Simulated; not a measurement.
Screening candidate structures of Hf₂Pd₂Se₂Br₂O₃

These are results of an electronic-structure code, DFT PBE, scalar-relativistic, plane waves, PAW, not measurements. Each cell gets a short relaxation within its symmetry: 420 eV, a coarse mesh through Γ, smearing of 0.15 eV, at most 16 steps to 0.08 eV/Å and 0.8 GPa. No spin polarisation. Energies are free energies per atom, good to about 0.1 eV/atom between metallic cells, end volumes are rough, and groups of ends are read at 0.1 Å.

The candidates are random cells on Wyckoff sites, with guessed sizes.

```
 #              made from                                             sites  V start (Å³/atom)
 1  random sites (P4/mmm)              Hf 2e; Pd 2g; Se 2g; Br 2f; O 2h, 1d               24.1
 2    random sites (R-3m)              Hf 3a, 3b; Pd 6c; Se 6c; Br 6c; O 9d               23.1
 3    random sites (R-3m)              Hf 6c; Pd 6c; Se 6c; Br 6c; O 3b, 6c               21.8
 4    random sites (Cmmm)          Hf 4h; Pd 4g; Se 2a, 2b; Br 4f; O 4e, 2d               21.2
 5    random sites (C2/m)              Hf 4i; Pd 4i; Se 4e; Br 4i; O 2b, 4f               20.1
 6      random sites (P2)  Hf 1b, 1b; Pd 1d, 1d; Se 1d, 1c; Br 2e; O 1a, 2e               21.8
 7  random sites (P6/mmm)              Hf 2d; Pd 2c; Se 2e; Br 1a, 1b; O 3g               22.9
 8    random sites (Fmm2)              Hf 8b; Pd 8c; Se 8b; Br 8c; O 8d, 4a               19.3
 9    random sites (C2/m)          Hf 4h; Pd 4i; Se 4e; Br 2d, 2a; O 4f, 2b               19.2
10   random sites (P-3m1)              Hf 2d; Pd 2d; Se 2d; Br 1b, 1a; O 3e               20.4
11    random sites (P4mm)      Hf 2c; Pd 2c; Se 1a, 1a; Br 1b, 1a; O 2c, 1a               22.3
12    random sites (C2/m)              Hf 4g; Pd 4h; Se 4e; Br 4g; O 4f, 2a               19.4
13    random sites (P6mm)              Hf 2b; Pd 2b; Se 2b; Br 1a, 1a; O 3c               24.4
14   random sites (P-3m1)              Hf 2d; Pd 2c; Se 1a, 1b; Br 2d; O 3e               22.4
15  random sites (P6/mmm)              Hf 2c; Pd 2e; Se 1a, 1b; Br 2d; O 3g               21.9
16     random sites (P-1)  Hf 2i; Pd 1c, 1e; Se 1d, 1a; Br 2i; O 1h, 1g, 1f               19.9
17   random sites (P-62m)              Hf 2e; Pd 1a, 1b; Se 2c; Br 2d; O 3f               22.2
18  random sites (P6/mmm)              Hf 2c; Pd 2e; Se 2d; Br 1b, 1a; O 3f               24.4
19  random sites (P6/mmm)              Hf 1b, 1a; Pd 2d; Se 2c; Br 2e; O 3g               19.4
20     random sites (P-1)      Hf 2i; Pd 1h, 1f; Se 2i; Br 1g, 1b; O 2i, 1a               24.8
21    random sites (C2/m)              Hf 4i; Pd 4h; Se 4h; Br 4e; O 4f, 2c               24.6
22  random sites (P4/mmm)              Hf 2g; Pd 2f; Se 2h; Br 2h; O 2h, 1d               21.2
23  random sites (P6/mmm)              Hf 2e; Pd 1b, 1a; Se 2d; Br 2c; O 3f               22.4
24    random sites (P4mm)      Hf 2c; Pd 2c; Se 1b, 1b; Br 2c; O 1b, 1a, 1b               22.1
25   random sites (P-6m2)      Hf 1f, 1d; Pd 2h; Se 1e, 1c; Br 2g; O 2i, 1b               24.2
26    random sites (Cmmm)          Hf 4e; Pd 4l; Se 4h; Br 2b, 2a; O 4k, 2c               22.0
27  random sites (P4/mmm)          Hf 2f; Pd 2h; Se 1d, 1b; Br 2e; O 2g, 1a               21.0
```

Question: Rank the ends, and say which starts fall together.

Answer: The lowest end has space group P6mm (No. 183) and 22.1 Å³/atom; only candidate 13 reaches it. The lowest start before relaxing, candidate 14, ends close behind. 2 other ends lie within 0.1 eV/atom of it, so the top isn't resolved yet.

```tsv
#	E start (eV/atom)	E end (eV/atom)	end group	V end (Å³/atom)	finished	same end as
13	3.22	0.00	P6mm	22.1	yes	-
20	2.99	0.03	P-1	19.2	stopped early	-
14	1.05	0.09	P-3m1	22.5	yes	-
9	1.78	0.25	C2/m	19.2	stopped early	-
8	1.60	0.29	Fmm2	18.8	stopped early	-
24	3.76	0.37	P4mm	19.3	stopped early	-
16	3.97	0.37	P-1	18.3	stopped early	-
3	4.30	0.45	R-3m	20.0	stopped early	-
6	8.80	0.46	P2	19.7	stopped early	-
18	1.49	0.53	P6/mmm	31.9	yes	-
12	3.12	0.58	C2/m	23.8	stopped early	-
5	2.32	0.60	C2/m	23.0	stopped early	-
2	2.68	0.62	R-3m	16.2	stopped early	-
11	4.59	0.64	P4mm	21.0	stopped early	-
1	4.83	0.66	P4/mmm	20.0	yes	-
7	1.95	0.71	P6/mmm	36.3	yes	-
4	3.83	0.84	Cmmm	23.6	yes	-
21	4.60	1.01	C2/m	23.1	stopped early	-
25	2.22	1.08	P-6m2	22.0	yes	-
27	1.84	1.25	P4/mmm	19.2	yes	-
22	11.63	1.25	P4/mmm	18.7	stopped early	-
10	1.60	1.29	P-3m1	21.6	yes	-
26	2.18	1.42	Cmmm	20.6	stopped early	-
19	3.37	1.48	P6/mmm	32.0	yes	-
17	2.80	1.76	P-62m	29.4	yes	-
15	2.84	2.37	P6/mmm	29.3	yes	-
23	3.50	2.51	P6/mmm	33.7	yes	-
```

Energies count from the lowest end; groups are read at 0.1 Å. Cells stopped early, at the step cap or the time limit, are upper bounds. Ends are matched loosely, so a merged end can be a slightly distorted copy, and ends listed apart can be strained forms of one structure.

Weakly bound directions are ill-defined at this level, which has no dispersion term (P6/mmm), and this can change margins and order among such cells. Spin–orbit coupling, which can matter for Hf, is left out. A magnetic state wasn't ruled out in cells without spin, among them P6/mmm. The runs shown took about 85 CPU minutes on Arm Neoverse V1, a shared host. Some candidate types were left out of the draw beforehand, so a known form may be missing.
